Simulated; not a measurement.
**Cd4Te3Se: balancing the decomposition**

Theory: DFT PBE, scalar-relativistic, plane waves, PAW. Settings: cutoff 420 eV, Γ-centred meshes spaced at most about 0.3 Å⁻¹ (2π included), Gaussian smearing. No spin polarisation.

Energies over the elements count from the elements' standard structures at the same level, with no fitted energy shifts.

These are static total energies at zero pressure. Spin–orbit coupling, which can matter for Te, is left out. The reference forms of Se and Te are held partly by dispersion forces, which this level lacks.

A trial structure of Cd4Te3Se (reached from: Te and Se ordered on wurtzite sites; relaxed: space group P3m1 (No. 156), a = 4.605 Å, c = 15.072 Å) has a formation energy of -0.491 eV/atom. At its composition the lowest mixture among the elements and 8 reference phases computed alike (others may be missing) consists of these:

| phase | source | ΔE_f (eV/atom) |
| --- | --- | --- |
| CdSe (F-43m) | Materials Project | -0.633 |
| CdTe (F-43m) | COD | -0.464 |

Question: Write the balanced decomposition and find its energy per atom, per formula unit and per mole of formula units.

Answer: Balancing Cd, Te and Se gives Cd4Te3Se → CdSe + 3 CdTe. The left side holds 8 atoms, and the products take 2/8 (CdSe) and 6/8 (CdTe) of them. The mixture therefore lies at 2/8 × (-0.633) + 6/8 × (-0.464) = -0.506 eV/atom. The reaction energy is -0.506 − (-0.491) = -0.015 eV/atom. Times 8 atoms that is -0.120 eV per Cd4Te3Se, and times 96.485 it is -12 kJ per mole of Cd4Te3Se. Decomposition is downhill, so the trial structure is unstable against this mixture. A margin this small is within the errors of the functional.
